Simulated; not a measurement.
All numbers below come from an electronic-structure code, DFT PBE, scalar-relativistic, plane waves, PAW. All cells share a 420 eV cutoff and Γ-centred k meshes spaced about 0.3 Å⁻¹ or finer (0.25 for metals, 2π included). No spin polarisation in the final relaxations.

All energies are static (0 K, no zero-point motion). All come from trial cells, and lower structures may exist.

Question: Order these relaxed structures of NiGe₃ by energy, lowest first, with the energy over the lowest of them.
A.

```cif
data_structure
_symmetry_space_group_name_H-M 'P-6m2'
_symmetry_Int_Tables_number 187
_cell_length_a 3.1935
_cell_length_b 3.1935
_cell_length_c 7.6601
_cell_angle_alpha 90.000
_cell_angle_beta 90.000
_cell_angle_gamma 120.000
_cell_volume 67.65
loop_
_atom_site_label
_atom_site_type_symbol
_atom_site_symmetry_multiplicity
_atom_site_Wyckoff_symbol
_atom_site_fract_x
_atom_site_fract_y
_atom_site_fract_z
_atom_site_occupancy
Ni1 Ni 1 e 0.66667 0.33333 0.00000 1
Ge1 Ge 1 f 0.66667 0.33333 0.50000 1
Ge2 Ge 2 h 0.33333 0.66667 0.21090 1
```

B.

```cif
data_structure
_symmetry_space_group_name_H-M 'P4/mmm'
_symmetry_Int_Tables_number 123
_cell_length_a 2.8356
_cell_length_b 2.8356
_cell_length_c 8.5423
_cell_angle_alpha 90.000
_cell_angle_beta 90.000
_cell_angle_gamma 90.000
_cell_volume 68.69
loop_
_atom_site_label
_atom_site_type_symbol
_atom_site_symmetry_multiplicity
_atom_site_Wyckoff_symbol
_atom_site_fract_x
_atom_site_fract_y
_atom_site_fract_z
_atom_site_occupancy
Ni1 Ni 1 b 0.00000 0.00000 0.50000 1
Ge1 Ge 2 h 0.50000 0.50000 0.31759 1
Ge2 Ge 1 c 0.50000 0.50000 0.00000 1
```

C.

```cif
data_structure
_symmetry_space_group_name_H-M 'P4_2/mnm'
_symmetry_Int_Tables_number 136
_cell_length_a 6.1674
_cell_length_b 6.1674
_cell_length_c 7.5257
_cell_angle_alpha 90.000
_cell_angle_beta 90.000
_cell_angle_gamma 90.000
_cell_volume 286.25
loop_
_atom_site_label
_atom_site_type_symbol
_atom_site_symmetry_multiplicity
_atom_site_Wyckoff_symbol
_atom_site_fract_x
_atom_site_fract_y
_atom_site_fract_z
_atom_site_occupancy
Ni1 Ni 4 f 0.15871 0.84129 0.50000 1
Ge1 Ge 4 c 0.00000 0.50000 0.50000 1
Ge2 Ge 8 j 0.33956 0.66044 0.23501 1
```

D.

```cif
data_structure
_symmetry_space_group_name_H-M 'P4/mmm'
_symmetry_Int_Tables_number 123
_cell_length_a 2.9551
_cell_length_b 2.9551
_cell_length_c 7.4742
_cell_angle_alpha 90.000
_cell_angle_beta 90.000
_cell_angle_gamma 90.000
_cell_volume 65.27
loop_
_atom_site_label
_atom_site_type_symbol
_atom_site_symmetry_multiplicity
_atom_site_Wyckoff_symbol
_atom_site_fract_x
_atom_site_fract_y
_atom_site_fract_z
_atom_site_occupancy
Ni1 Ni 1 d 0.50000 0.50000 0.50000 1
Ge1 Ge 2 g 0.00000 0.00000 0.70103 1
Ge2 Ge 1 c 0.50000 0.50000 0.00000 1
```

Answer: B (0 meV/atom), D (80 meV/atom), A (131 meV/atom), C (145 meV/atom). Forms: B P4/mmm; D P4/mmm; A P-6m2; C P4_2/mnm. Counting Ge atoms around Ni (those within 1.25 times the shortest such distance or 1.15 times the sum of covalent radii; a plus sign parts nearer from farther groups): B has Ni 8; D has Ni 8; A has Ni 6; C has Ni 2+6.

The k mesh leaves some 4 meV/atom of noise in the energy of each metallic cell. Trial moments died out on the coarse mesh in P4/mmm, P-6m2 and P4_2/mnm; another magnetic start might hold. Cells relaxed within their symmetry can be saddle points. Some types were kept out of the candidates beforehand, so the set may lack a known form.

Run times: 8 of the runs behind this (PBE cell relaxation; inputs of 4 to 16 atoms) took 41 s to 7.8 min of wall time each (median 88 s), on one thread of Intel Xeon Platinum 8259CL (Skylake/Cascade Lake). Launch command: `dft run input.yaml --threads 1 --pin off --max-ram 2560MiB --backend cpu --events-out ev --progress --plain --runs-dir out`. The hosts were shared with other jobs. The program was a development build.
